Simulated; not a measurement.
Energy ranking of BeZn₂O₃ structures

Method: DFT PBE, scalar-relativistic, plane waves, PAW. All cells share a 420 eV cutoff and Γ-centred k meshes spaced at most about 0.3 Å⁻¹ (2π included). No spin polarisation.

The zero of energy is the elements' standard structures at the same level (O₂ as a molecule); no fitted shifts are applied.

All energies are static (0 K, no zero-point motion). Only the structures computed here compete, so a lower one can exist. Kohn–Sham gaps at this level usually fall short of measured ones.

Invented guesses were relaxed alike, and ends that match in structure were merged. ΔE counts from the first row. Coordination counts O atoms around Be and Zn (those within 1.25 times the shortest such distance or 1.15 times the sum of covalent radii, 1.27 where that leaves under three; a plus sign parts nearer from farther groups; the shortest distance is added where it exceeds 1.18 times the sum of covalent radii). The ends were matched against large subsets of the Crystallography Open Database and the Materials Project, so a missing match doesn't prove that a structure is unreported.

| # | reached from | type and space group | atoms | Å³/atom | coordination | ΔE (meV/atom) | gap on mesh (eV) | in databases |
| --- | --- | --- | --- | --- | --- | --- | --- | --- |
| 1 | a cell proposed by chemical analogy | Cmc2_1 (No. 36) | 12 | 10.2 | Be 4, Zn 4 | 0 | 2.07 | no match |
| 2 | a cell proposed by chemical analogy | Imm2 (No. 44) | 6 | 10.3 | Be 4, Zn 4 | 40 | 1.72 | no match |
| 3 | a relaxed cell, shaken at random and relaxed again | Cmc2_1 (No. 36) | 12 | 11.1 | Be 3, Zn 4 | 95 | 1.39 | no match |
| 4 | Be and Zn ordered on wurtzite sites | P6_3mc (No. 186) | 12 | 10.5 | Be 1+3, Zn 4 | 118 | 1.56 | no match |
| 5 | a cell proposed by chemical analogy | P3m1 (No. 156) | 6 | 10.5 | Be 1+3, Zn 4 | 121 | 1.50 | no match |
| 6 | Be and Zn ordered on rock salt sites | P-3m1 (No. 164) | 6 | 8.8 | Be 6 from 1.9 Å, Zn 6 | 366 | 1.97 | no match |
| 7 | Be and Zn ordered on rock salt sites | I4/mmm (No. 139) | 6 | 9.1 | Be 2+4, Zn 6 | 415 | 1.57 | no match |

The lowest: Space group Cmc2_1 (No. 36), orthorhombic, a = 9.286 Å, b = 5.353 Å, c = 4.924 Å. Be has 4 O at 1.67–1.69 Å; Zn is surrounded by 4 O at 2.00–2.01 Å; O on a site of symmetry 1 is surrounded by 1 Be at 1.67 Å and 3 Zn at 2.00–2.01 Å; O on a site of symmetry m has 2 Be at 1.67–1.69 Å and 2 Zn at 2.00 Å. Its energy over the elements is −1.834 eV/atom. Whether it is stable depends on the other phases of the system, which aren't compared here. An observed structure of this formula, if there is one, may be missing.

```yaml
crystal:
  lattice:
    - [4.64313, -2.67675, 0.00000]
    - [4.64313, 2.67675, 0.00000]
    - [0.00000, 0.00000, 4.92376]
  atoms:
    - { symbol: Be, position: [0.84457, 0.15543, 0.49832] }
    - { symbol: Be, position: [0.15543, 0.84457, 0.99832] }
    - { symbol: Zn, position: [0.48422, 0.83523, 0.50017] }
    - { symbol: Zn, position: [0.83523, 0.48422, 0.00017] }
    - { symbol: Zn, position: [0.51578, 0.16477, 0.00017] }
    - { symbol: Zn, position: [0.16477, 0.51578, 0.50017] }
    - { symbol: O, position: [0.83364, 0.45915, 0.59267] }
    - { symbol: O, position: [0.54085, 0.16636, 0.59267] }
    - { symbol: O, position: [0.12096, 0.87904, 0.65679] }
    - { symbol: O, position: [0.45915, 0.83364, 0.09267] }
    - { symbol: O, position: [0.16636, 0.54085, 0.09267] }
    - { symbol: O, position: [0.87904, 0.12096, 0.15679] }
```

The second: Space group Imm2 (No. 44), orthorhombic, a = 3.025 Å, b = 9.210 Å, c = 4.421 Å. Be has 2 O at 1.64 Å and 2 O at 1.76 Å; Zn has 4 O at 1.98–1.99 Å; O on a site of symmetry m is surrounded by 1 Be at 1.64 Å and 3 Zn at 1.98–1.99 Å; O on a site of symmetry mm2 is surrounded by 2 Be at 1.76 Å and 2 Zn at 1.99 Å. Counting O atoms around Be and Zn, the first and the second both have Be 4, Zn 4. Shaken at random and relaxed again, row 4 falls into row 3, 23 meV/atom lower, so it is a saddle point or a shallow minimum. Cells without such a test can be saddle points. Some types were kept out of the candidates beforehand, so the set may lack a known form.
